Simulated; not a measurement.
CaS (Fm-3m) at 3 levels of theory

One geometry, relaxed with PBE; plane waves with PAW potentials, scalar-relativistic. No spin polarisation. Gaps are the least over mesh and band path; pressure is positive in compression, and isn't given for hybrids.

```
CELL_PARAMETERS angstrom
0.00000 2.85589 2.85589
2.85589 0.00000 2.85589
2.85589 2.85589 0.00000
ATOMIC_POSITIONS crystal
Ca 0.00000 0.00000 0.00000
S 0.50000 0.50000 0.50000
```

| level | cutoff (eV) | k mesh | gap (eV) | pressure (GPa) |
| --- | --- | --- | --- | --- |
| PBE | 420 | 8×8×8 | 2.38 | 0.0 |
| PBEsol | 420 | 8×8×8 | 2.26 | -2.4 |
| HSE06 | 420 | 6×6×6 | 3.43 | - |

The cell was reached from a generator's guess, though it ends in a space group that the part of the Crystallography Open Database at hand lists for this formula.

Timing: 5 of the runs behind this (inputs of 2 atoms) needed 3.8 s to 2.8 min of wall time each (median 10 s), on one thread of Arm Neoverse V2. The hosts were shared, so the times are rough. The program was a development build.
